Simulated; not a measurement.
All numbers below come from DFT PBE, scalar-relativistic, plane waves, PAW, and for the lanthanide a 4f-in-core norm-conserving potential. Settings: cutoff 660 eV, Γ-centred meshes spaced at most about 0.3 Å⁻¹, and about 0.25 Å⁻¹ or finer for metals (2π included), Gaussian smearing. No spin polarisation.

Temperature and zero-point effects are left out.

Two relaxed structures of Pr₂SbSe₂:

A.

```
CELL_PARAMETERS angstrom
-2.83449 2.83449 4.62791
2.83449 -2.83449 4.62791
2.83449 2.83449 -4.62791
ATOMIC_POSITIONS crystal
Pr 0.75000 0.25000 0.50000
Pr 0.25000 0.75000 0.50000
Sb 0.00000 0.00000 0.00000
Se 0.66365 0.66365 0.00000
Se 0.33635 0.33635 0.00000
```

B.

```
CELL_PARAMETERS angstrom
4.81337 0.00000 0.00000
-2.40669 4.16850 0.00000
0.00000 0.00000 7.91591
ATOMIC_POSITIONS crystal
Pr 0.33333 0.66667 0.24610
Pr 0.66667 0.33333 0.75390
Sb 0.00000 0.00000 0.00000
Se 0.66667 0.33333 0.36308
Se 0.33333 0.66667 0.63692
```

Problem. Which form is favoured at zero pressure, and by what margin per atom?

Solution. B is lower, by 84 meV/atom. A has space group I4/mmm (No. 139), 29.7 Å³/atom and no gap on its mesh; B has space group P-3m1 (No. 164), 31.8 Å³/atom and no gap. Counting Sb or Se atoms around Pr (for each partner element, those within 1.25 times its shortest distance or 1.15 times the sum of covalent radii, where it is the nearest in units of that sum or under 1.3; a plus sign parts groups by distance over the sum of covalent radii), A has Pr 4+4 and B has Pr 7. The lower one is the more open, so pressure narrows the difference. Both come from invented guesses.

These runs have no spin–orbit coupling, which can matter for Sb. In I4/mmm, P-3m1 an odd number of valence electrons (the lanthanide is held trivalent, its 4f shell in the core) allows no gap without spin; another valence of the lanthanide, a larger cell or a magnetic state could open one. Cells relaxed within their symmetry can be saddle points.

The lanthanide is trivalent by construction, without f bands, f moments or other valences.
